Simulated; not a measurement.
## Calculated field gradients at the nuclei for GeS₂ under strain

The cell is a structure deposited in the COD, relaxed with PBE at fixed cell and then changed (z stretched by 2 %, ions relaxed).

```
CELL_PARAMETERS angstrom
0.00000 11.17000 3.49860
5.83000 0.00000 3.49860
5.83000 11.17000 0.00000
ATOMIC_POSITIONS crystal
Ge 0.00435 0.00435 0.99565
Ge 0.25435 0.25435 0.24565
Ge 0.00253 0.97382 0.27493
Ge 0.97382 0.00253 0.74873
Ge 0.50127 0.97507 0.27618
Ge 0.97507 0.50127 0.24747
S 0.23005 0.17261 0.92062
S 0.17261 0.23005 0.67672
S 0.57328 0.32938 0.07739
S 0.32938 0.57328 0.01995
S 0.66090 0.02336 0.30129
S 0.02336 0.66090 0.01445
S 0.23555 0.94871 0.22664
S 0.94871 0.23555 0.58910
S 0.75591 0.62047 0.50086
S 0.62047 0.75591 0.12275
S 0.12725 0.74914 0.62953
S 0.74914 0.12725 0.49409
```

Atoms are numbered from 1 in the order listed; like atoms form one site, named after its first atom.

All values are calculated (DFT, PBE, plane waves and PAW, scalar-relativistic, 420 eV cutoff, Γ-centred 6×6×6 k-points, Fermi–Dirac smearing 0.02 eV), not measured.

C_Q = eQV_zz/h, which is 24.18 MHz for Q = 1 b and V_zz = 10²¹ V/m²; η = (V_xx − V_yy)/V_zz.

⁷³Ge: I = 9/2, Q = -196.0 mb; 33S: I = 3/2, Q = -69.40 mb. Nuclear quadrupole moments: year-2017 set (Pyykkö).

```
site  atoms (order as listed)                      first shell  V_xx, V_yy, V_zz (10²¹ V/m²)     η  C_Q (MHz)
 Ge1                     1, 2               4 S at 2.24–2.25 Å             0.98, 1.06, -2.04  0.04       9.68
 Ge3               3, 4, 5, 6               4 S at 2.23–2.25 Å             0.48, 0.99, -1.46  0.35       6.92
  S7              7, 8, 9, 10   2 Ge at 2.24–2.25 Å, angle 99°           5.62, 13.37, -18.99  0.41       31.9
 S11           11, 12, 13, 14  2 Ge at 2.23–2.25 Å, angle 100°            5.87, 14.42, -20.3  0.42       34.0
 S15           15, 16, 17, 18  2 Ge at 2.23–2.24 Å, angle 101°           6.00, 13.43, -19.42  0.38       32.6
```

At S7, S11 and S15 V_zz stands upright on the plane of its two bonds (within 3°) in each case.

The database positions were far from equilibrium, so the relaxed structure may not be the compound's real one.

The relaxation (4 steps) took 2.7 min of wall time (10 min of CPU time) and 2.6 GiB at its peak, on 4 threads of Intel Xeon Platinum 8488C (Sapphire Rapids) (x86_64; 16 cores open to the job, memory cap 8.0 GiB, no GPU), a shared host with a load of 0.4 a core.
